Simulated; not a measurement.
The calculation used DFT PBE, scalar-relativistic, plane waves, PAW. Settings: cutoff 420 eV, Γ-centred meshes spaced at most about 0.3 Å⁻¹, and about 0.25 Å⁻¹ or finer for metals (2π included), Gaussian smearing. No spin polarisation.

Each guess is relaxed in cell and atoms at zero pressure, on a coarse mesh first where it starts far from rest and then on a converged one. The steps can't lower the symmetry of the start, but it can rise. Energies are static (0 K, no zero-point motion).

Two unrelaxed guesses for Si₃B:

Guess 1.

```yaml
crystal:
  lattice:
    - [0.00000, 3.03362, 3.03362]
    - [3.03362, 0.00000, 3.03362]
    - [3.03362, 3.03362, 0.00000]
  atoms:
    - { symbol: Si, position: [0.25000, 0.25000, 0.25000] }
    - { symbol: Si, position: [0.75000, 0.75000, 0.75000] }
    - { symbol: Si, position: [0.50000, 0.50000, 0.50000] }
    - { symbol: B, position: [0.00000, 0.00000, 0.00000] }
```

Guess 2.

```yaml
crystal:
  lattice:
    - [4.76945, 0.00000, 0.00000]
    - [0.00000, 4.76945, 0.00000]
    - [0.00000, 0.00000, 4.76945]
  atoms:
    - { symbol: Si, position: [0.27327, 0.00000, 0.00000] }
    - { symbol: Si, position: [0.72673, 0.00000, 0.00000] }
    - { symbol: Si, position: [0.00000, 0.27327, 0.00000] }
    - { symbol: Si, position: [0.00000, 0.72673, 0.00000] }
    - { symbol: Si, position: [0.00000, 0.00000, 0.27327] }
    - { symbol: Si, position: [0.00000, 0.00000, 0.72673] }
    - { symbol: B, position: [0.00000, 0.00000, 0.00000] }
    - { symbol: B, position: [0.50000, 0.50000, 0.50000] }
```

Problem. Which guess leads to the lower structure, and by how much?

Solution. Guess 1 ends lower, by 0.97 eV/atom. Guess 1: Fm-3m at 14.0 Å³/atom → Fm-3m (BiF3 (D0_3) type) at 12.6 Å³/atom; Guess 2: Pm-3m at 13.6 Å³/atom → Pm-3m at 48.4 Å³/atom. Counting Si atoms around B (those within 1.25 times the shortest such distance or 1.15 times the sum of covalent radii; a plus sign parts nearer from farther groups; the shortest distance is added where it is long for a bond; a slash parts the counts of unlike sites), the end of guess 1 has B 8+6 from 2.5 Å and the end of guess 2 has B 6/24 from 5.4 Å. The end of guess 1 holds Si–Si bonds in all directions (shortest 2.54 Å); in the end of guess 2 the shortest Si–Si distance is 2.77 Å, near bonding range too. End of guess 1. Conventional cell: a = 5.864 Å. Si on a site of symmetry m-3m is surrounded by 8 Si at 2.54 Å and 6 B at 2.93 Å; Si on a site of symmetry -43m has 4 B at 2.54 Å, 4 Si at 2.54 Å and 6 Si at 2.93 Å; B is surrounded by 8 Si at 2.54 Å and 6 Si at 2.93 Å. End of guess 2. Conventional cell: a = 7.289 Å. Si is surrounded by 1 B at 1.96 Å, 4 Si at 2.77 Å, 1 Si at 3.37 Å, 1 Si at 3.92 Å and 5 B at 5.33–5.42 Å; around B on its first site lie 6 Si at 1.96 Å; B on its second site has 24 Si at 5.42 Å (long contacts).

Ends held by symmetry can be saddle points. Neither end is the lowest form computed: that has Si and B ordered on diamond sites, space group Pmmn (No. 59) and lies 0.81 eV/atom below the better end. Even the lowest of the cells shown lies +0.97 eV/atom against the elements. No dispersion correction is applied, so the spacing and binding between layers, chains or molecules are poorly described (Pm-3m), and this can change margins and order among such cells. Some types were kept out of the candidates beforehand, so the set may lack a known form.
